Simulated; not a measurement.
# Structure types of BAs compared at 54 GPa

Structure types of BAs are relaxed in primitive cells with their symmetry kept at 54 GPa, on PAW files; LAPW relaxes the small cells further and takes the PAW cell for the others (marked *). The enthalpy is E + pV at zero temperature, without zero-point motion. Only the types listed were tried, and differences under about 5 meV/atom are mesh noise. The real phase may be another.

Level of theory: DFT with PBE, scalar-relativistic, in the program; Fermi–Dirac smearing of 0.08 eV, no spin polarisation. LAPW: all electrons, basis error target 0.5 meV/atom; PAW: frozen-core files, cutoff 420 eV.

k meshes: rocksalt 17×17×17, CsCl 15×15×15, zincblende 15×15×15, wurtzite 12×12×6, NiAs 13×13×7.

Q: Which type is lowest in enthalpy, and by how much?

A: zincblende, 5 meV/atom below wurtzite, which is within the noise of the k meshes. The whole table:

```tsv
start type	ends as	a, b, c (Å)	V (Å³/atom)	H − H(lowest), LAPW (meV/atom)	same, PAW
rocksalt	rocksalt, Fm-3m	4.249, 4.249, 4.249	9.59	426.0	423.4
CsCl	CsCl, Pm-3m	2.674, 2.674, 2.674	9.56	1099.7	1096.6
zincblende	zincblende, F-43m	4.426, 4.426, 4.426	10.84	0.0	0.0
wurtzite*	wurtzite, P6_3mc	3.110, 3.110, 5.172	10.83	5.0	4.9
NiAs*	NiAs, P6_3/mmc	2.957, 2.957, 5.125	9.70	585.3	582.6
```

Cost: 10 timed runs behind this (inputs of 2 to 4 atoms) took 7.2 to 78 s of wall time each (median 28 s), on one thread of Arm Neoverse V2. Launch command: `dft run input.yaml --threads 1 --pin off --max-ram 3584MiB --backend cpu --events-out ev --progress --plain --runs-dir out`. The hosts were shared, so the times are rough. The program was a development build.
